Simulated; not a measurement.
A relaxed cell of Be3CdO4 is given with its symmetry left out. The cell was found from a proposed guess, not taken from experiment.

The calculation used DFT PBE, scalar-relativistic, plane waves, PAW. Cutoff 420 eV, Γ-centred mesh, Gaussian smearing, no spin polarisation.

```
Be Cd O
1.0
     5.96364    0.00000    0.00000
     0.00000    5.08673    0.00000
     0.00000    0.00000    4.72147
Be Cd O
6 2 8
Direct
  0.25613 0.65071 0.50407
  0.74387 0.65071 0.50407
  0.00000 0.20669 0.50211
  0.75613 0.34929 0.00407
  0.24387 0.34929 0.00407
  0.50000 0.79331 0.00211
  0.50000 0.15603 0.49991
  0.00000 0.84397 0.99991
  0.20747 0.36675 0.35072
  0.79253 0.36675 0.35072
  0.50000 0.75187 0.35371
  0.00000 0.85973 0.45970
  0.70747 0.63325 0.85072
  0.29253 0.63325 0.85072
  0.00000 0.24813 0.85371
  0.50000 0.14027 0.95970
```

Energies over the elements count from the elements' standard structures at the same level (O₂ as a molecule), with no fitted energy shifts.

(1) Find its symmetry and describe it.

(2) What is its formation energy per atom?

(3) Is it a metal?

Answers

(1) Pmn2_1 (No. 31), with Be and Cd ordered on wurtzite sites. Conventional cell: a = 5.964 Å, b = 5.087 Å, c = 4.721 Å. Around Be on a site of symmetry 1 lie 3 O at 1.64–1.70 Å and 1 O at 1.87 Å; around Be on a site of symmetry m lie 3 O at 1.64–1.67 Å and 1 O at 1.78 Å; Cd is surrounded by 4 O at 2.17 Å and 1 O at 2.55 Å; O on a site of symmetry 1 has 3 Be at 1.64–1.65 Å and 1 Cd at 2.17 Å; 2 more sites not described.

(2) −2.172 eV/atom.

(3) No, the gap on the 4×6×6 mesh is 2.73 eV.

The last run used a 4×6×6 mesh (in the run's order of axes) for its 16-atom cell and Gaussian smearing of 0.02 eV. Kohn–Sham gaps at this level usually fall short of measured ones. Symmetry constrained the relaxation, so the result can be a saddle point. Another cell of the same search, in Ama2, lies 26 meV/atom lower, so this cell isn't the stable form at this level.

Cost: 3 of the runs behind this (PBE cell relaxation; inputs of 16 atoms) took 27 to 95 s of wall time each, on one thread of Intel Xeon 6975P-C (Granite Rapids). Launch command: `dft run input.yaml --threads 1 --pin off --max-ram 2560MiB --backend cpu --events-out ev --progress --plain --runs-dir out`. The hosts were shared, and the program was a development build.
